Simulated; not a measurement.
## Structure relaxation of NaC3

These are results of DFT PBE, scalar-relativistic, plane waves, PAW, not measurements. Cutoff 420 eV, Γ-centred k mesh, Gaussian smearing, no spin polarisation in the final step.

NaC3 was placed on the AlF3 structure type (R-3c, No. 167), with Na in place of Al, C in place of F, at a guessed volume.

```xyz
8
Lattice="2.5348 1.4635 4.2657 -2.5348 1.4635 4.2657 0.0000 -2.9269 4.2657" Properties=species:S:1:pos:R:3 pbc="T T T"
Na    0.0000    0.0000    6.3986
Na    0.0000    0.0000    0.0000
C    -0.3675   -1.4635    5.3322
C     1.4512    0.4134    5.3322
C    -1.0836    1.0500    5.3322
C     0.3675    1.4635    7.4650
C    -1.4512   -0.4134    7.4650
C     1.0836   -1.0500    7.4650
```

Steps on the 6×6×6 mesh (8 atoms). 12 of 19 steps are shown, and the free energy counts from the last. Trial steps that were taken back and renewals of the plane-wave basis can be among the rows.

| step | ΔF (meV/atom) | V (Å³/atom) | P (GPa) | largest force component (eV/Å) |
| --- | --- | --- | --- | --- |
| 1 | 4106.5 | 11.87 | 41.99 | 1.410 |
| 3 | 3517.9 | 15.33 | 8.90 | 0.787 |
| 4 | 3353.5 | 16.35 | 0.06 | 0.907 |
| 6 | 2845.7 | 16.15 | -10.65 | 2.347 |
| 8 | 1523.6 | 15.08 | -19.67 | 5.473 |
| 9 | 424.4 | 14.66 | -17.71 | 6.434 |
| 11 | 89.5 | 15.01 | 6.55 | 4.554 |
| 12 | 11.7 | 13.97 | -0.80 | 0.448 |
| 14 | 12.2 | 13.86 | 1.12 | 0.111 |
| 16 | 2.4 | 14.11 | 0.72 | 0.013 |
| 17 | 1.5 | 14.42 | 0.32 | 0.003 |
| 19 | 0.0 | 14.72 | 0.06 | 0.009 |

A final relaxation ran on a 12×12×12 mesh. The relaxed crystal, R-3c (No. 167):

```
Na C
1.0
     2.63211    1.51965    4.97992
    -2.63211    1.51965    4.97992
     0.00000   -3.03930    4.97992
Na C
2 6
Direct
  0.50000 0.50000 0.50000
  0.00000 0.00000 0.00000
  0.90435 0.59565 0.75000
  0.75000 0.90435 0.59565
  0.59565 0.75000 0.90435
  0.09565 0.40435 0.25000
  0.25000 0.09565 0.40435
  0.40435 0.25000 0.09565
```

For NaC3, the volume per atom is 14.94 Å³, the density is 1.64 g/cm³ and the energy over the elements is 1.58 eV/atom. The gap on the 12×12×12 mesh is 0 eV (a metal).

Energies over the elements count from the elements' standard structures at the same level, with no empirical corrections.

The final run used a 12×12×12 mesh on its 8-atom cell and 0.10 eV smearing. The k mesh leaves about 4 meV/atom of noise in metals.

Symmetry constrained the relaxation, so the result can be a saddle point.

Cost: 3 runs of about 6.5 core-minutes in all, on Arm Neoverse V1 (shared hosts).